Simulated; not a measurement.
Levels of theory for SnC2 (ordering on diamond)

All numbers come from an electronic-structure code. No magnetic order and no zero-point or thermal motion; the cell was built from a prototype and may be hypothetical.

The cell is SnC2 as one 6-atom ordering (P3m1) on the diamond lattice (it has left that coordination); cell and atoms were relaxed with r2SCAN. It is trigonal, P3m1 (No. 156); a = 3.341 Å, c = 8.062 Å in the conventional setting, 12.99 Å³ an atom. Around C lie 3 C at 2.01 Å and 1 Sn at 2.16 Å; around C lie 1 C at 1.47 Å and 3 Sn at 2.12 Å; around C lie 4 Sn at 2.11–2.13 Å; around C lie 4 C at 1.47–2.01 Å; around Sn lie 4 C at 2.12–2.13 Å; around Sn lie 4 C at 2.11–2.16 Å.

```cif
data_structure
_symmetry_space_group_name_H-M 'P 1'
_symmetry_Int_Tables_number 1
_cell_length_a 3.3414
_cell_length_b 3.3414
_cell_length_c 8.0615
_cell_angle_alpha 90.000
_cell_angle_beta 90.000
_cell_angle_gamma 120.000
_cell_volume 77.95
loop_
_atom_site_label
_atom_site_type_symbol
_atom_site_fract_x
_atom_site_fract_y
_atom_site_fract_z
_atom_site_occupancy
C1 C 0.00000 0.00000 0.96532 1
C2 C 0.66667 0.33333 0.71281 1
C3 C 0.33333 0.66667 0.33978 1
C4 C 0.66667 0.33333 0.89456 1
Sn1 Sn 0.33333 0.66667 0.60447 1
Sn2 Sn 0.00000 0.00000 0.23306 1
```

On this one geometry the levels give:
```csv
level,k mesh,gap (eV),kind,edges,least direct gap (eV),rough cost
PBE,12×12×4,none (overlap 0.30),–,–,–,8 core-seconds
PBE+SOC,12×12×4,none (overlap 0.25),–,–,–,40 core-seconds
r2SCAN,12×12×4,none (overlap 0.29),–,–,–,13 core-seconds
```
All runs use a smearing of 0.02 eV.
Wave cutoffs: 420 eV, 500 eV (r2SCAN).
Costs come from shared machines and give only the order; PBE's includes the band path. The runs had 4 threads of AMD EPYC 9R45 96-Core Processor (Zen 5), on a shared host.

r2SCAN gives no gap: the lowest nominally empty band dips 0.29 eV below the top of the last filled one (its bottom at A, the top at Γ), so the cell is a metal or semimetal at this level. With PBE+SOC the bands overlap by 0.25 eV (counted from 1, band 44 peaks at Γ and band 45 bottoms out at A): no gap.

No level opens a gap, but no hybrid is among them, and semilocal functionals can close a real gap.

Only the levels marked +SOC include spin-orbit coupling.
